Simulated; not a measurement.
Computed with an electronic-structure code, DFT PBE, scalar-relativistic, plane waves, PAW. All cells share a 420 eV cutoff and Γ-centred k meshes spaced about 0.3 Å⁻¹ or finer (0.25 for metals, 2π included). No spin polarisation.

These are static total energies at zero pressure.

Two relaxed structures of HfH₃F:

1.

```
CELL_PARAMETERS angstrom
2.76426 1.59595 1.89842
-2.76426 1.59595 1.89842
0.00000 -3.19190 1.89842
ATOMIC_POSITIONS crystal
Hf 0.59642 0.59642 0.59642
H 0.05291 0.45635 0.45635
H 0.45635 0.05291 0.45635
H 0.45635 0.45635 0.05291
F 0.93794 0.93794 0.93794
```

2.

```
CELL_PARAMETERS angstrom
1.69871 -5.35941 0.00000
1.69871 5.35941 0.00000
0.00000 0.00000 6.79034
ATOMIC_POSITIONS crystal
Hf 0.00000 0.00000 0.50000
Hf 0.00000 0.00000 0.00000
H 0.59655 0.40345 0.45933
H 0.40345 0.59655 0.54067
H 0.40345 0.59655 0.95933
H 0.59655 0.40345 0.04067
H 0.89733 0.10267 0.75000
H 0.10267 0.89733 0.25000
F 0.11452 0.88548 0.75000
F 0.88548 0.11452 0.25000
```

Task: Which would you expect to be lower, and how large is the difference?

Result: Cell 1 is lower, by 11 meV/atom. Cell 1 has space group R3m (No. 160), 10.1 Å³/atom and a gap of 3.70 eV on its mesh; cell 2 has space group Cmcm (No. 63), 12.4 Å³/atom and a gap of 0.13 eV. Counting F or H atoms around Hf (for each partner element, those within 1.25 times its shortest distance or 1.15 times the sum of covalent radii, where it is the nearest in units of that sum or under 1.3), cell 1 has Hf 7 and cell 2 has Hf 8. In cell 1, Hf is surrounded by 6 H at 1.93–2.03 Å and 1 F at 1.95 Å; H is surrounded by 2 Hf at 1.93–2.03 Å and 2 H at 2.23 Å; around F lies 1 Hf at 1.95 Å. In cell 2, Hf has 6 H at 2.01–2.02 Å and 2 F at 2.09 Å; H on a site of symmetry m is surrounded by 2 Hf at 2.01 Å, 3 H at 2.14–2.22 Å and 2 F at 2.61 Å; around F lie 2 Hf at 2.09 Å, 1 H at 2.33 Å and 4 H at 2.61 Å; 1 more site not described. Both come from trial cells of a structure search, whose lowest cell (Cmcm, 10.4 Å³/atom) lies 160 meV/atom below the lower of the two.

Weakly bound directions are ill-defined at this level, which has no dispersion term (Cmcm), and this can change margins and order among such cells. These runs have no spin–orbit coupling, which can matter for Hf. Kohn–Sham gaps at this level usually fall short of measured ones. With hydrogen, zero-point motion can shift such differences by 10 meV/atom or more. Small gaps are read on the mesh alone, and bands can cross between its points. Cells relaxed within their symmetry can be saddle points. Some types were kept out of the candidates beforehand, so the set may lack a known form.

Cost: 3 of the runs behind this (PBE cell relaxation; inputs of 5 to 10 atoms) took 24 s to 19 min of wall time each, on one thread of AMD EPYC 7R43 (Zen 3). Launch command: `dft run input.yaml --threads 1 --pin off --max-ram 2560MiB --backend cpu --events-out ev --progress --plain --runs-dir out`. The hosts were shared, so the times are rough. The program was a development build.
